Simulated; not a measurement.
Put EuMg₂ in F-43m (No. 216): Eu on 4a; Mg on 4d and 4b.

These are results of DFT PBE, scalar-relativistic, plane waves, PAW, not measurements. Cutoff 420 eV, Γ-centred mesh, Gaussian smearing, collinear spin.

Energies over the elements count from the elements' standard structures at the same level, with no fitted energy shifts.

Question: Predict the relaxed structure.

Answer:

Space group F-43m (No. 216). a = 7.446 Å, b = 7.446 Å, c = 7.446 Å, α = 90.00°, β = 90.00°, γ = 90.00°
```json
{"atom": "Eu", "site": "4a", "symmetry": "-43m", "x": "0.0000", "y": "0.0000", "z": "0.0000"}
{"atom": "Mg", "site": "4d", "symmetry": "-43m", "x": "0.2500", "y": "0.2500", "z": "0.7500"}
{"atom": "Mg", "site": "4b", "symmetry": "-43m", "x": "0.5000", "y": "0.0000", "z": "0.0000"}
```

Eu has 4 Mg at 3.22 Å and 6 Mg at 3.72 Å; Mg on its first site is surrounded by 4 Eu at 3.22 Å and 4 Mg at 3.22 Å; Mg on its second site is surrounded by 4 Mg at 3.22 Å and 6 Eu at 3.72 Å.

Question: And its energy and gap?

Answer: The energy over the elements is +0.19 eV/atom, the gap on the 12×12×12 mesh of the 3-atom cell is 0 eV (a metal) and the net moment per atom is 2.54 μB. The moment by site is Eu 6.9 μB. The separate elements lie lower, so it is unstable against them.

The last run used collinear spin and Gaussian smearing of 0.10 eV. The 4f shell of Eu is treated without a Hubbard U, which places its levels poorly. Another magnetic order may lie lower. A structure relaxed within its symmetry needn't be a true minimum. Another cell of EuMg2 relaxed alike, in P6/mmm, lies 273 meV/atom lower, so this cell isn't the stable form at this level. Site moments count only spheres around the atoms; the net moment includes the space between them.

Wall times with 3 atoms in the input, where recorded: PBE single point, 5.9 s; PBE cell relaxation (3 runs), 23 s to 3.1 min each. They ran on one thread of AMD EPYC 7R43 (Zen 3) or Arm Neoverse V2. Launch command: `dft run input.yaml --threads 1 --pin off --max-ram 2560MiB --backend cpu --events-out ev --progress --plain --runs-dir out`. Each time covers all that its run computed. The hosts were shared, and the program was a development build.
